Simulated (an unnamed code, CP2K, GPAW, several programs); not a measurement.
# Many methods on one cell: Li3ClO (antiperovskite)

Li3ClO (antiperovskite), relaxed with r2SCAN in the unnamed code, was computed with several methods. It is cubic, Pm-3m (No. 221); a = 3.849 Å in the conventional setting, 11.40 Å³ an atom. Cl is surrounded by 12 Li at 2.72 Å; O is surrounded by 6 Li at 1.92 Å; Li is surrounded by 2 O at 1.92 Å and 4 Cl at 2.72 Å. The structure was generated, not taken from experiment, and needn't be the ground state; spin polarisation is off.

```cif
data_structure
_symmetry_space_group_name_H-M 'Pm-3m'
_symmetry_Int_Tables_number 221
_cell_length_a 3.8490
_cell_length_b 3.8490
_cell_length_c 3.8490
_cell_angle_alpha 90.000
_cell_angle_beta 90.000
_cell_angle_gamma 90.000
_cell_volume 57.02
loop_
_atom_site_label
_atom_site_type_symbol
_atom_site_symmetry_multiplicity
_atom_site_Wyckoff_symbol
_atom_site_fract_x
_atom_site_fract_y
_atom_site_fract_z
_atom_site_occupancy
Cl1 Cl 1 a 0.00000 0.00000 0.00000 1
O1 O 1 b 0.50000 0.50000 0.50000 1
Li1 Li 3 c 0.50000 0.50000 0.00000 1
```

Gaps and times are for a single point on this cell; volume and bulk modulus come from each method's own relaxation or energy curve at fixed shape. Times are rough, from shared hosts (Arm Neoverse V1), and each method has its own mesh and cell size. Gaps from k meshes are read at a limited set of points (mesh, symmetry points, PBE's band edges), so each method's own least gap may be somewhat smaller. Minimal bases can be far off for gaps. GLLB-SC's gap includes the derivative discontinuity. d marks a direct gap, i an indirect one (no mark: not told apart), a dash a value that wasn't computed or didn't pass its checks.

```
                              method              kind  gap (eV)  own volume (Å³/atom)  bulk modulus (GPa)  atoms computed  processor time
light PBE (260 eV and a coarse mesh)  light plane-wave    4.93 d                     –                   –               5          0.85 s
                                 PBE         semilocal    4.89 d                 11.73                  52               5           1.7 s
                              r2SCAN         semilocal    5.61 d                 11.40                  57               5           4.3 s
                      GLLB-SC (GPAW)   model potential      8.74                     –                   –               5               –
                      PBE/SZV (CP2K)       small basis    3.96 d                     –                   –               5               –
                     PBE/DZVP (CP2K)       small basis    5.01 i                 11.89                  53               5               –
```

Against r2SCAN (5.61 eV) and with closed or daggered gaps left aside, the nearest gap at the points sampled is that of PBE/DZVP (CP2K) (-0.60 eV) and the farthest that of GLLB-SC (GPAW) (+3.13 eV). r2SCAN is only a yardstick of convenience: semilocal gaps usually lie below measured ones, which GLLB-SC and hybrids aim to mend.

Volumes against r2SCAN's: PBE +2.9 %, PBE/DZVP (CP2K) +4.3 %.
